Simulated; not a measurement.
Level of theory: DFT PBE, scalar-relativistic, plane waves, PAW. All cells share a 420 eV cutoff and Γ-centred k meshes spaced at most about 0.3 Å⁻¹ (about 0.25 or finer for metals, 2π included). No spin polarisation.

These are static total energies at zero pressure.

**Question.** Order these relaxed structures of TlGa3Si by energy, lowest first, with the energy over the lowest of them.
A. Space group P4mm (No. 99), tetragonal, a = 4.228 Å, c = 6.087 Å. Around Tl lie 4 Ga at 3.25 Å, 4 Si at 3.27 Å and 8 Ga at 3.62–3.79 Å; Ga on a site of symmetry 2mm is surrounded by 2 Si at 2.67 Å, 6 Ga at 2.82–2.99 Å and 4 Tl at 3.62–3.79 Å; around Ga on a site of symmetry 4mm lie 1 Si at 2.59 Å, 4 Ga at 2.82 Å and 4 Tl at 3.25 Å; around Si lie 5 Ga at 2.59–2.67 Å and 4 Tl at 3.27 Å.
B. Space group P4/nmm (No. 129), tetragonal, a = 4.423 Å, c = 10.936 Å. Tl has 12 Ga at 3.34–3.52 Å and 4 Si at 3.51 Å; Ga on a site of symmetry 4mm has 1 Ga at 2.55 Å, 4 Si at 2.60 Å and 4 Tl at 3.41 Å; Ga on a site of symmetry -4m2 has 4 Ga at 2.70 Å, 4 Ga at 3.13 Å and 4 Tl at 3.52 Å; Si has 4 Ga at 2.60 Å, 4 Si at 3.13 Å and 4 Tl at 3.51 Å; 1 more site not described.
C. Space group P4/nmm (No. 129), tetragonal, a = 4.522 Å, c = 10.503 Å. Tl has 12 Ga at 3.39–3.48 Å and 4 Si at 3.47 Å; around Ga on a site of symmetry 4mm lie 1 Si at 2.48 Å, 4 Ga at 2.70 Å and 4 Tl at 3.39 Å; Ga on a site of symmetry -4m2 is surrounded by 4 Si at 2.61 Å, 4 Ga at 3.20 Å and 4 Tl at 3.48 Å; around Si lie 5 Ga at 2.48–2.61 Å and 4 Tl at 3.47 Å; 1 more site not described.

**Answer.** C (0 meV/atom), B (54 meV/atom), A (109 meV/atom). Counting Ga or Tl atoms around Si (for each partner element, those within 1.25 times its shortest distance or 1.15 times the sum of covalent radii, where it is the nearest in units of that sum or under 1.3): C has Si 5; B has Si 4; A has Si 9. All come from invented guesses. Even the lowest of the cells shown lies +0.07 eV/atom against the elements.

Spin–orbit coupling, which can matter for Tl, is left out. Cells relaxed within their symmetry can be saddle points. Some candidate types were left out of the draw beforehand, so a known form may be missing.
